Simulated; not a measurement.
All numbers below come from DFT PBE, scalar-relativistic, plane waves, PAW. Settings of the last relaxation (7-atom cell): 420 eV, 6×6×8 k points, Gaussian smearing of 0.02 eV, collinear spin.

Formation energies are uncorrected and count from the elements' standard states at the same level.

Q: Find a candidate orthorhombic semiconductor that holds Li and 2 more elements, with a gap near 1.3 eV, a formation energy near −1.34 eV/atom, a density near 2.66 g/cm³ and a net moment near 0.3 μB per atom, in a cell of 7 atoms.

A: Li2NiCl4, space group Cmmm (No. 65). Around Li lie 6 Cl at 2.56–2.57 Å; Ni is surrounded by 6 Cl at 2.42 Å; Cl on a site of symmetry 2mm has 2 Ni at 2.42 Å and 2 Li at 2.57 Å; Cl on a site of symmetry m2m has 1 Ni at 2.42 Å and 4 Li at 2.56 Å.

```cif
data_structure
_symmetry_space_group_name_H-M 'Cmmm'
_symmetry_Int_Tables_number 65
_cell_length_a 7.3234
_cell_length_b 10.2694
_cell_length_c 3.5629
_cell_angle_alpha 90.000
_cell_angle_beta 90.000
_cell_angle_gamma 90.000
_cell_volume 267.95
loop_
_atom_site_label
_atom_site_type_symbol
_atom_site_symmetry_multiplicity
_atom_site_Wyckoff_symbol
_atom_site_fract_x
_atom_site_fract_y
_atom_site_fract_z
_atom_site_occupancy
Li1 Li 4 f 0.25000 0.75000 0.50000 1
Ni1 Ni 2 a 0.00000 0.00000 0.00000 1
Cl1 Cl 4 h 0.22394 0.00000 0.50000 1
Cl2 Cl 4 i 0.50000 0.73535 0.00000 1
```

* Volume per atom: 19.14 Å³
* Density: 2.66 g/cm³
* Formation energy: −1.343 eV/atom
* Gap on the 6×6×8 mesh of the 7-atom cell: 1.26 eV
* Net moment per atom: 0.29 μB
* Moment by site: Ni 1.5; Cl 0.1 (×2) μB

The cell was found from a structure generator's guess, not taken from experiment. The answer needn't be unique; the calculation gave this one.

Kohn–Sham gaps at this level usually fall short of measured ones. No Hubbard U is applied to the 3d shell of Ni. Another magnetic order may lie lower. A later test with randomly moved atoms came back to the same energy, though modes that don't fit the test's cell weren't probed. Site moments count only spheres around the atoms; the net moment includes the space between them.

Time and hardware: of two of the runs behind this (PBE cell relaxation; inputs of 7 atoms), the shorter took 12 s of wall time and the longer 1.7 min, on one thread of Intel Xeon 6975P-C (Granite Rapids). Launch command: `dft run input.yaml --threads 1 --pin off --max-ram 2560MiB --backend cpu --events-out ev --progress --plain --runs-dir out`. The hosts were shared with other jobs. The program was a development build.
